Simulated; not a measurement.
**Native point defects of wurtzite AlN under both growth limits**

Calculated with an electronic-structure code (density functional theory, PAW, plane waves); no spin–orbit coupling unless a column names it. Supercell of about 97 atoms, the single k point (¼, ¼, ¼) without its symmetry partners; each charge state relaxed with PBEsol, HSE06 on those atoms; monopole and alignment terms included (assumed dielectric constant 8.5). The valence top and gap of the host come from its small cell on a dense mesh, with the band extrema sought between the mesh points, lined up by the mean potential; the HSE06 gap is 5.54 eV and the formation enthalpy of one formula unit from the elements ΔH = -3.03 eV. E₀ is the formation energy with both elements as reservoirs and the Fermi level at the valence top. States whose charge sits in a host band, or whose spin is in doubt, are left out.

| defect | change in Al atoms | change in N atoms | charge q | E₀ (eV) | moment (μB) | nearest atoms at the end (Å) |
| --- | --- | --- | --- | --- | --- | --- |
| Al started in the widest void | 1 | 0 | +3 | -2.31 | 0 (no spin) | N 1.91, N 1.91, N 1.92 |
| Al started in the widest void | 1 | 0 | +2 | 1.32 | 1.0 | N 1.85, N 1.85, N 1.85 |
| Al started in the widest void | 1 | 0 | +1 | 4.83 | 0 (no spin) | N 1.85, N 1.97, N 1.97 |
| Al started in the widest void | 1 | 0 | 0 | 10.64 | 1.0 | N 1.88, N 1.89, N 1.89 |
| Al started in the widest void | 1 | 0 | −1 | 15.13 | 0 (no spin) | N 1.88, N 2.06, N 2.17 |
| Al started on a N site | 1 | -1 | +3 | 2.81 | 1.0 | N 2.01, N 2.08, Al 2.33 |
| Al started on a N site | 1 | -1 | +2 | 5.34 | 0 (no spin) | N 2.07, N 2.17, Al 2.27 |
| Al started on a N site | 1 | -1 | +1 | 8.12 | 3.0 | Al 2.37, Al 2.37, Al 2.37 |
| Al started on a N site | 1 | -1 | 0 | 12.03 | 0 (no spin) | Al 2.30, Al 2.32, Al 2.35 |
| Al started on a N site | 1 | -1 | −1 | 15.84 | 1.0 | Al 2.26, Al 2.28, Al 2.29 |
| Al started on a N site | 1 | -1 | −2 | 20.44 | 0 (no spin) | Al 2.27, Al 2.27, Al 2.28 |
| N started at a second open point | 0 | 1 | +1 | 2.68 | 2.0 | N 1.28, Al 1.88, Al 1.89 |
| N started at a second open point | 0 | 1 | 0 | 4.87 | 1.0 | N 1.37, Al 1.84, Al 1.86 |
| N started in the widest void | 0 | 1 | +1 | 2.62 | 2.0 | N 1.28, Al 1.89, Al 1.91 |
| N started in the widest void | 0 | 1 | 0 | 4.87 | 1.0 | N 1.37, Al 1.84, Al 1.86 |
| N started in the widest void | 0 | 1 | −1 | 7.91 | 0 (no spin) | N 1.51, Al 1.77, Al 1.89 |
| N started in the widest void | 0 | 1 | −2 | 13.88 | 1.0 | Al 1.92, Al 1.97, Al 2.04 |
| N started in the widest void | 0 | 1 | −3 | 17.87 | 0 (no spin) | Al 1.93, Al 1.95, Al 1.95 |
| N started on an Al site | -1 | 1 | 0 | 11.09 | 0 (no spin) | N 1.33, N 2.12, N 2.12 |
| a N vacancy | 0 | -1 | +3 | 0.25 | 0 (no spin) | Al 2.29, Al 2.29, Al 2.31 |
| a N vacancy | 0 | -1 | +2 | 1.08 | 1.0 | Al 2.08, Al 2.08, Al 2.09 |
| a N vacancy | 0 | -1 | +1 | 2.03 | 0 (no spin) | Al 1.93, Al 1.93, Al 1.94 |
| a N vacancy | 0 | -1 | 0 | 6.24 | 1.0 | Al 1.85, Al 1.85, Al 1.86 |
| a N vacancy | 0 | -1 | −1 | 11.15 | 0 (no spin) | Al 1.70, Al 1.71, Al 1.91 |
| an Al vacancy | -1 | 0 | 0 | 9.88 | 3.0 | N 2.09, N 2.09, N 2.09 |
| an Al vacancy | -1 | 0 | −3 | 17.33 | 0 (no spin) | N 2.08, N 2.08, N 2.11 |
| an added N started as a split pair with a N atom | 0 | 1 | +1 | 2.64 | 2.0 | N 1.28, Al 1.89, Al 1.91 |
| an added N started as a split pair with a N atom | 0 | 1 | 0 | 5.04 | 1.0 | N 1.38, Al 1.82, Al 1.96 |
| an added N started as a split pair with a N atom | 0 | 1 | −1 | 7.76 | 0 (no spin) | N 1.52, Al 1.77, Al 1.88 |

The crystal is stable while Δμ(Al) + Δμ(N) = ΔH with both Δμ ≤ 0 (other compounds ignored), and E = E₀ − ΣΔn·Δμ + q·E_F.

Task: At the Al-rich limit (Δμ(Al) = 0.00, Δμ(N) = -3.03 eV) with the Fermi level at mid-gap (2.77 eV), which two kinds of defect in the table cost least?

Result: a N vacancy, q = +1: 1.77 eV; Al started in the widest void, q = +3: 6.00 eV. For the first, exp(−E/kT) is about 1e-09 a site at 1000 K, without vibrational entropy.

Task: At the N-rich limit (Δμ(Al) = -3.03, Δμ(N) = 0.00 eV) with the Fermi level at mid-gap (2.77 eV), which two kinds of defect in the table cost least?

Result: a N vacancy, q = +1: 4.80 eV; N started at a second open point, q = 0: 4.87 eV. The two lie within the errors of each other. For the first, exp(−E/kT) is about 6e-25 a site at 1000 K, without vibrational entropy.

Listed in one or two charges only, so possibly lower in others: N started at a second open point; N started on an Al site; an Al vacancy.

The answers range over the table alone; defects and charges missing from it could lie lower. One k point, a small cell and PBEsol atoms leave errors of several tenths of an eV, and HSE06's gap error moves the conduction edge.

Timing: 32 of the runs behind this (HSE06 single point) needed 11 s to 12 min of wall time each (median 26 s), on 2 to 8 threads of AMD EPYC 7R13 or Arm Neoverse V2 (where recorded), plus one NVIDIA GB200 or GB300 or H100 GPU for 26 of the runs. Some machines were shared, and the program was a development build.
